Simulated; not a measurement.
The calculation used DFT PBE, scalar-relativistic, plane waves, PAW. All cells share a 420 eV cutoff and Γ-centred k meshes spaced at most about 0.3 Å⁻¹ (about 0.25 or finer for metals, 2π included). No spin polarisation.

These are static total energies at zero pressure.

Two relaxed structures of Al4Ni3Pd:

A.

```
CELL_PARAMETERS angstrom
-2.94685 2.94685 2.94685
2.94685 -2.94685 2.94685
2.94685 2.94685 -2.94685
ATOMIC_POSITIONS crystal
Al 0.50000 0.00000 0.00000
Al 0.00000 0.00000 0.50000
Al 0.50000 0.50000 0.50000
Al 0.00000 0.50000 0.00000
Ni 0.00000 0.50000 0.50000
Ni 0.50000 0.50000 0.00000
Ni 0.50000 0.00000 0.50000
Pd 0.00000 0.00000 0.00000
```

B.

```
CELL_PARAMETERS angstrom
2.92566 0.00000 0.00000
0.00000 2.92566 0.00000
0.00000 0.00000 11.89746
ATOMIC_POSITIONS crystal
Al 0.00000 0.00000 0.85977
Al 0.00000 0.00000 0.14023
Al 0.00000 0.00000 0.37990
Al 0.00000 0.00000 0.62010
Ni 0.50000 0.50000 0.26026
Ni 0.50000 0.50000 0.50000
Ni 0.50000 0.50000 0.73974
Pd 0.50000 0.50000 0.00000
```

**Question.** Which would you expect to be lower, and how large is the difference?

**Answer.** B is lower, by 25 meV/atom. A has space group Im-3m (No. 229), 12.8 Å³/atom and no gap on its mesh; B has space group P4/mmm (No. 123), 12.7 Å³/atom and no gap. Counting all near atoms (those within 1.25 times the shortest distance at each site; a plus sign parts nearer from farther groups; a slash parts the counts of unlike sites), A has Al 8+6, Ni 8+6, Pd 8+6 and B has Al 13/8+6, Ni 8+6, Pd 8+6. In A, Al is surrounded by 2 Pd at 2.55 Å, 6 Ni at 2.55 Å and 6 Al at 2.95 Å; around Ni lie 8 Al at 2.55 Å, 2 Pd at 2.95 Å and 4 Ni at 2.95 Å; Pd has 8 Al at 2.55 Å and 6 Ni at 2.95 Å. In B, around Al on its first site lie 4 Ni at 2.51 Å, 4 Pd at 2.66 Å and 5 Al at 2.85–2.93 Å; Ni on a site of symmetry 4mm has 8 Al at 2.51 Å, 5 Ni at 2.85–2.93 Å and 1 Pd at 3.10 Å; Pd has 8 Al at 2.66 Å, 4 Pd at 2.93 Å and 2 Ni at 3.10 Å; 2 more sites not described. Both come from invented guesses. Checks on B: no imaginary mode at Γ (other wave vectors untested).

For metals, differences of a few meV/atom aren't resolved. Cells relaxed within their symmetry can be saddle points.
